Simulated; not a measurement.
## In2O3: 17O NMR of the central transition

Cell: a COD entry whose atoms were relaxed with PBE, the cell held.

```cif
data_In2O3
_symmetry_space_group_name_H-M 'Ia-3'
_symmetry_Int_Tables_number 206
_cell_length_a 10.1200
_cell_length_b 10.1200
_cell_length_c 10.1200
_cell_angle_alpha 90.000
_cell_angle_beta 90.000
_cell_angle_gamma 90.000
loop_
_atom_site_label
_atom_site_type_symbol
_atom_site_symmetry_multiplicity
_atom_site_Wyckoff_symbol
_atom_site_fract_x
_atom_site_fract_y
_atom_site_fract_z
In1 In 8 b 0.2500 0.2500 0.2500
In5 In 24 d 0.9662 0.0000 0.2500
O O 48 e 0.1186 0.1089 0.3453
```

One atom of each set is listed; the run and its k-mesh use a cell of 40 atoms with edges of 8.76, 8.76, 8.76 Å.

All values are calculated (DFT, r2SCAN, plane waves and PAW, scalar-relativistic, 500 eV cutoff, Γ-centred 3×3×3 k-points, Fermi–Dirac smearing 0.02 eV), not measured.

17O has I = 5/2 and Q = -25.58 mb (Pyykkö 2018); at 9.4 T its Larmor frequency is ν₀ = 54.3 MHz. Only the quadrupole interaction is simulated: positions count from each site's isotropic chemical shift, and J coupling is left out, as are shift anisotropy and dipolar coupling, which fast spinning averages.

(1) Simulate the second-order pattern (fast magic-angle spinning, Gaussian broadening 0.03 kHz) of site O (4 In at 2.13–2.23 Å).

Results:

(1) The calculation gives C_Q = 1.55 MHz and η = 0.26, so ν_Q = 0.233 MHz and the centre of gravity lies at -5.02 ppm (-0.273 kHz).

(offset (kHz), height): (-0.7009, 0), (-0.6711, 5), (-0.6414, 8), (-0.6117, 9), (-0.5819, 9), (-0.5522, 10), (-0.5225, 10), (-0.4928, 14), (-0.4630, 38), (-0.4333, 54), (-0.4036, 79), (-0.3738, 94), (-0.3441, 73), (-0.3144, 65), (-0.2847, 63), (-0.2549, 64), (-0.2252, 68), (-0.1955, 77), (-0.1657, 100), (-0.1360, 98), (-0.1063, 74), (-0.0766, 60), (-0.0468, 23), (-0.0171, 1)

Without spin–orbit coupling (the program notes it for In) the gradients can shift by some per cent, and by up to a factor of two, as the program warns. The database positions were far from equilibrium, so the relaxed structure may not be the compound's real one.

Time and hardware: the run behind this (40 atoms in its input) took 2.5 min of wall time on one thread of Intel Xeon Platinum 8259CL (Skylake/Cascade Lake), with a peak memory of 2 GiB. Launch command: `dft run input.yaml --threads 1 --pin off --max-ram 3072MiB --backend cpu --events-out ev --progress --plain --runs-dir out`. The host was shared, so the time is rough. The program was a development build.
